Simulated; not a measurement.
Input

```yaml
crystal:
  lattice:
    - [-1.3493415908, 1.3493415908, 1.3493415908]
    - [1.3493415908, -1.3493415908, 1.3493415908]
    - [1.3493415908, 1.3493415908, -1.3493415908]
  atoms:
    - { symbol: Co, position: [0.0, 0.0, 0.0] }
hamiltonian:
  xc: lda
  pseudopotentials:
    kind: paw
    paw:
      Co: "pseudopotentials/Co.paw"
basis:
  ecutwfc: 420
  fft_grid_basis: typed
kpoints:
  mp_grid: { grid: [27, 27, 27], shift: [0, 0, 0] }
magnetization:
  spin_polarized: false
scf:
  occupations: { method: fermi_dirac, width: 0.1 }
```

Terminal output

```
Warning: the record states the generating functional pbe (its physics header spells it `PBE`), which answers neither for hamiltonian.xc's functional nor for the lda family's — results may be inconsistent (PPs are generated against a specific XC)
Engine: dft, x86_64-unknown-linux-gnu
Pseudopotentials: kind: paw
Pseudopotential: Co, paw, valence charge 17, recommended cutoff 420 eV (normal) 
Functional definition: SPW92
  exchange = slater_x
  correlation = pw_c
Crystal: 1 atoms, lattice volume = 9.827 Å³
Basis set: ecut = 420 eV, 201 PW (Γ)
Bands: 13, of which v1, the nominal top of the filled ones, is band 9 counted from 1 (8 counted from 0)
Symmetry: 48 space group operations
Space group: Im-3m (ITA 229), of the structure as read, at distance tolerance 2.1e-5 Å
k-points: 560 of 19683
Non-local potential: Co, projectors of the file, l = 0: 3, l = 1: 2, l = 2: 3, l = 3: 1
PAW form: soft (Blöchl's): semilocal exchange-correlation on the pseudo side does not see the compensation charge
PAW frozen core: Co, regenerated for the run's functional, and the local potential with it (the file was generated under x = pbe(κ = 0.804, μ = 0.2195149727645171), c = pbe(β = 0.06672455060314922))
PAW one-centre angular grid: Co, 590 points (default); XC on 64 Gauss nodes
Initial density: superposition of atomic densities (neutral atoms: chi_scale 0, normalization atom), corrected by the library's trained network
Initial wavefunctions: pseudopotential atomic-orbital guess
Functional: x = slater, c = lda
SCF iter   1: F=—  HF=-5062.460384 eV  |F-HF|=—  |Δ(HF+E_count)|=         —  Δρ=2.12e-2  dr2=1.76e-2  ethr=1.77e-3  ⟨swp⟩=5.1  Hψ=36709  notcnv=0
SCF iter   2: F=—  HF=-5062.456843 eV  |F-HF|=—  |Δ(HF+E_count)|=   3.54e-3  Δρ=3.51e-3  dr2=2.85e-4  ethr=1.04e-4  ⟨swp⟩=2.2  Hψ=13763  notcnv=0
SCF iter   3: F=—  HF=-5062.457029 eV  |F-HF|=—  |Δ(HF+E_count)|=   1.85e-4  Δρ=1.07e-3  dr2=2.70e-5  ethr=1.68e-6  ⟨swp⟩=2.2  Hψ=11756  notcnv=0
SCF iter   4: F=—  HF=-5062.457075 eV  |F-HF|=—  |Δ(HF+E_count)|=   4.61e-5  Δρ=1.28e-4  dr2=8.64e-7  ethr=1.59e-7  ⟨swp⟩=2.0  Hψ=12174  notcnv=0
iter 5 did not close the SCF: its close was put off for the readings that it lacked (scf_convergence_deferred on its scf_iter line)
SCF iter   5: F=-5062.457075 eV  HF=-5062.457075 eV  |F-HF|=6.85e-10  |Δ(HF+E_count)|=   1.42e-7  Δρ=1.07e-5  dr2=4.42e-9  ethr=5.08e-9  ⟨swp⟩=2.7  Hψ=12032  notcnv=0
SCF iter   6: F=-5062.457075 eV  HF=-5062.457075 eV  |F-HF|=3.64e-12  |Δ(HF+E_count)|=  6.98e-10  Δρ=7.57e-7  dr2=1.55e-11  ethr=2.60e-11  ⟨swp⟩=1.1  Hψ=21511  notcnv=0
SCF 1 converged in 6 iterations: F = -5062.457075 eV  dr2 = 1.55e-11
SCF converged after 6 iterations
Free energy (F): -5062.457075 eV
Harris-Foulkes:  -5062.457075 eV  (|F-HF|=3.64e-12)
Internal energy: -5062.353612 eV  (E = F + TS)
E sigma→0 (E₀):  -5062.405343 eV
Entropy (-TS):   -0.103463 eV (-103.463 meV/atom)
Fermi energy:    20.498718 eV
--- Per-component energies (eV) ---
  E_band       = -209.250136
  E_kinetic    = 457.290625
  E_local      = -2694.522586  (includes V_loc(G=0)·N_el)
  E_nonlocal   = 459.579211
  E_hartree    = 1132.120157
  E_xc         = -158.681295
  E_vxc        = -206.014754  (∫ρ·V_xc dr)
  E_paw        = -1452.622658  (= ΣΔE_a)
  E_vpaw       = -489.822720  (= ΣTr[D̂ρ^β])
  E_aug_tail   = 0.000030  (compensation charges beyond the density's cutoff)
  E_ewald      = -2805.935347
  E_core_change = 0.418251  (= ΣΔE_core)
  E_smearing   = -0.103463  (= −TS)
  E_closure    = -0.000000  (closes the sum)
  Σ components = -5062.457075   (vs F -5062.457075, Δ=0.00e0)
```

Cost: the run behind this took 1.7 s on 2 threads of Intel Xeon Platinum 8488C (Sapphire Rapids). The host was shared with other jobs. The program was a development build.
